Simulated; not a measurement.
All numbers below come from DFT PBE+D3(BJ), scalar-relativistic, plane waves, PAW. Settings: cutoff 420 eV, Γ-centred meshes spaced at most about 0.3 Å⁻¹, and about 0.25 Å⁻¹ or finer for metals (2π included), Gaussian smearing. No spin polarisation.

All energies are static (0 K, no zero-point motion).

Task: Which of these relaxed structures of HC2 is the lowest in energy?
1.

```cif
data_structure
_symmetry_space_group_name_H-M 'P6/mmm'
_symmetry_Int_Tables_number 191
_cell_length_a 2.4382
_cell_length_b 2.4382
_cell_length_c 5.9751
_cell_angle_alpha 90.000
_cell_angle_beta 90.000
_cell_angle_gamma 120.000
_cell_volume 30.76
loop_
_atom_site_label
_atom_site_type_symbol
_atom_site_symmetry_multiplicity
_atom_site_Wyckoff_symbol
_atom_site_fract_x
_atom_site_fract_y
_atom_site_fract_z
_atom_site_occupancy
H1 H 1 a 0.00000 0.00000 0.00000 1
C1 C 2 d 0.33333 0.66667 0.50000 1
```

2.

```cif
data_structure
_symmetry_space_group_name_H-M 'P4/nmm:1'
_symmetry_Int_Tables_number 129
_cell_length_a 2.3246
_cell_length_b 2.3246
_cell_length_c 7.8195
_cell_angle_alpha 90.000
_cell_angle_beta 90.000
_cell_angle_gamma 90.000
_cell_volume 42.25
loop_
_atom_site_label
_atom_site_type_symbol
_atom_site_symmetry_multiplicity
_atom_site_Wyckoff_symbol
_atom_site_fract_x
_atom_site_fract_y
_atom_site_fract_z
_atom_site_occupancy
H1 H 2 c 0.00000 0.50000 0.66973 1
C1 C 2 c 0.00000 0.50000 0.52948 1
C2 C 2 a 0.00000 0.00000 0.00000 1
```

3.

```cif
data_structure
_symmetry_space_group_name_H-M 'I4/mmm'
_symmetry_Int_Tables_number 139
_cell_length_a 2.3496
_cell_length_b 2.3496
_cell_length_c 6.0164
_cell_angle_alpha 90.000
_cell_angle_beta 90.000
_cell_angle_gamma 90.000
_cell_volume 33.22
loop_
_atom_site_label
_atom_site_type_symbol
_atom_site_symmetry_multiplicity
_atom_site_Wyckoff_symbol
_atom_site_fract_x
_atom_site_fract_y
_atom_site_fract_z
_atom_site_occupancy
H1 H 2 a 0.00000 0.00000 0.00000 1
C1 C 4 e 0.50000 0.50000 0.27551 1
```

Result: 1. The next of these, cell 2, lies 0.68 eV/atom higher. Forms: cell 1 P6/mmm; cell 2 P4/nmm; cell 3 I4/mmm. Counting C atoms around H (those within 1.25 times the shortest such distance or 1.15 times the sum of covalent radii, 1.27 where that leaves under three; a plus sign parts nearer from farther groups; the shortest distance is added where it exceeds 1.18 times the sum of covalent radii): cell 1 has H 12+12 from 3.3 Å; cell 2 has H 1; cell 3 has H 2. Cell 1 holds C–C nets (shortest 1.41 Å); cell 2 holds C–C nets (shortest 1.64 Å); cell 3 holds C–C nets (shortest 1.69 Å). All come from invented guesses. Even the lowest of the cells shown lies +0.75 eV/atom against the elements.

In P6/mmm, I4/mmm an odd number of electrons in the primitive cell allows no gap without spin; a larger cell or a magnetic state could open one. H stands nearly free of neighbours here, and without spin polarisation the energy of such atoms comes out too high. With hydrogen, zero-point motion can shift such differences by 10 meV/atom or more. Cells relaxed within their symmetry can be saddle points. Some structure types and database cells were kept out of the candidates from the start, so a known form may be missing.
